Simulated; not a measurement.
# Settings compared: ThSb

Launch command:

```bash
dft run input.yaml --threads 1 --pin off --max-ram 2560MiB --backend cpu --events-out ev --progress --plain --runs-dir out
```

input.yaml:

```yaml
crystal:
  lattice:
    - [0.0, 3.172566, 3.172566]
    - [3.172566, 0.0, 3.172566]
    - [3.172566, 3.172566, 0.0]
  atoms:
    - { symbol: Th, position: [0.0, 0.0, 0.0] }
    - { symbol: Sb, position: [0.5, 0.5, 0.5] }
  symmetry: { tolerance: 0.0003 }
kpoints:
  mp_grid: { grid: [5, 5, 5], shift: [0, 0, 0] }
magnetization:
  spin_polarized: false
scf:
  occupations: { method: fermi_dirac, width: 0.0163 }
hamiltonian:
  pseudopotentials: { kind: paw }
  xc: pbesol
basis:
  ecutwfc: 420
output:
  forces: true
  stress: true
  eigenvalues: true
  write_density: true
  write_potential: true
  elf: true
  volumetric_format: npy
```

Origin of the cell: a known structure type with other elements, at an estimated volume, so it need not be a known compound.

Output of this run (shortened):

```
SCF iter   1: F=—  HF=-19466.029967 eV  Δρ=2.17e-3  dr2=2.57e-3
SCF iter   2: F=—  HF=-19466.027586 eV  Δρ=9.67e-4  dr2=2.61e-4  defer=1
SCF iter   3: F=—  HF=-19466.027618 eV  Δρ=3.28e-4  dr2=1.06e-4  defer=1
SCF iter   4: F=—  HF=-19466.027594 eV  Δρ=1.45e-4  dr2=5.51e-6  defer=1
SCF iter   5: F=—  HF=-19466.027597 eV  Δρ=3.46e-5  dr2=3.48e-7  defer=1
SCF iter   6: F=-19466.027597 eV  HF=-19466.027597 eV  Δρ=3.17e-6  dr2=3.52e-9
SCF 1 converged in 6 iterations: F = -19466.027597 eV  dr2 = 3.52e-9
SCF converged after 6 iterations
Free energy (F): -19466.027597 eV
Harris-Foulkes:  -19466.027597 eV  (|F-HF|=6.84e-10)
Internal energy: -19466.024951 eV  (E = F + TS)
E sigma→0 (E₀):  -19466.026274 eV
Entropy (-TS):   -0.002646 eV (-1.323 meV/atom)
Fermi energy:    12.746949 eV
--- Per-component energies (eV) ---
  E_band       = -169.044039
  E_kinetic    = 432.636553
  E_local      = -2014.192769  (includes V_loc(G=0)·N_el)
  E_nonlocal   = 525.462436
  E_hartree    = 853.379398
  E_xc         = -523.486565
  E_vxc        = -274.559243  (∫ρ·V_xc dr)
  E_paw        = -16375.444077  (= ΣΔE_a)
  E_vpaw       = -545.148674  (= ΣTr[D̂ρ^β])
  E_aug_tail   = -0.000003  (compensation charges beyond the density's cutoff)
  E_ewald      = -2364.849110
  E_core_change = 0.469186  (= ΣΔE_core)
  E_smearing   = -0.002646  (= −TS)
  Σ components = -19466.027597   (vs F -19466.027597, Δ=0.00e0)
--- Forces (eV/Å), atoms counted from 1 ---
  atom   1  Th    -0.000000    -0.000000    -0.000000
  atom   2  Sb     0.000000     0.000000     0.000000
  max |Σ_I F_I| component: 0.0 eV/Å
--- Stress (GPa, compression-positive) ---
       -2.183674      -0.000000       0.000000
        0.000000      -2.183674       0.000000
        0.000000      -0.000000      -2.183674
  P = ⅓ Tr σ = -2.1837 GPa (-21.837 kbar)
```

The same input was run again with these changes:

1. `basis.ecutwfc` 420 → "450 eV"; `kpoints.mp_grid.grid` [5, 5, 5] → [6, 6, 6]
2. `hamiltonian.dispersion` default → d3bj
3. `scf.convergence.dr2_threshold` default → 1.0e-11
4. `magnetization` { spin_polarized: false } → { spin_polarized: true, spin_orbit: true }; `hamiltonian.pseudopotentials` { kind: paw } → { kind: nc }; `scf.max_iter` default → 100; typed moments: none

```tsv
run	end	SCF iterations	P (GPa)	max force component (eV/Å)	moment (μB)	ΔE(σ→0) (meV/atom)
base	converged	6	-2.18	0.000	–	0
1	converged	6	-1.94	0.000	–	9.73
2	converged	6	-4.90	0.000	–	–
3	converged	8	-2.18	0.000	–	0.00
4	input refused	0	–	–	–	–
```

Energies are compared only where functional, datasets, charge and starting cell are the same.

Caveats of the base run: no moments, though an odd count or open d shells may carry them; no spin-orbit coupling, though heavy elements are present; the k mesh is coarse if the cell is a metal.

Time of the base run: 2.2 s of wall time on 1 CPU thread(s) of a shared host, from the program's own first density.
